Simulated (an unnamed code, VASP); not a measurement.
**Co in VASP and in the unnamed code**

```
Co
1.0
     0.00000    2.31372    2.31372
     2.31372    0.00000    2.31372
     2.31372    2.31372    0.00000
Co
2
Direct
  0.50000 0.50000 0.50000
  0.75000 0.75000 0.75000
```

Alike in both runs: task relaxation of cell and atoms; functional PBEsol; k mesh 6 × 6 × 6; occupations gaussian, width 0.1 eV; no spin polarisation.

|  | VASP | unnamed code |
| --- | --- | --- |
| version | VASP 6.6.1 | unnamed code |
| potentials or method | VASP PAW PBE potentials, release 64 (Co) | scalar-relativistic, plane waves, PAW |
| plane-wave cutoff (eV) | 600 | 420 |
| valence electrons in the cell | 18 | 34 |

```tsv
	VASP	unnamed code	unnamed code less VASP
gap on the k mesh at the Fermi level, each at its own relaxed structure (eV)	none	none	-
relaxed volume (Å³/atom)	14.08	14.18	+0.104
relaxed cell length with the largest relative difference (Å)	3.415	3.423	+0.0084
energy change over the relaxation (meV/atom)	-114	-142	-28.0
```

A gap of «none» marks a metal or a gap that the smearing closes. The two sets of potentials don't hold the same shells in valence.

Caveats: the k mesh is coarse (spacing up to 0.39 Å⁻¹), so the values aren't converged; the PAW data sets were made with another functional, which shifts forces and pressure a little (VASP); the run has no spin polarisation. Spin polarisation is off, so any magnetic state and its effect on volume and gap are missing.
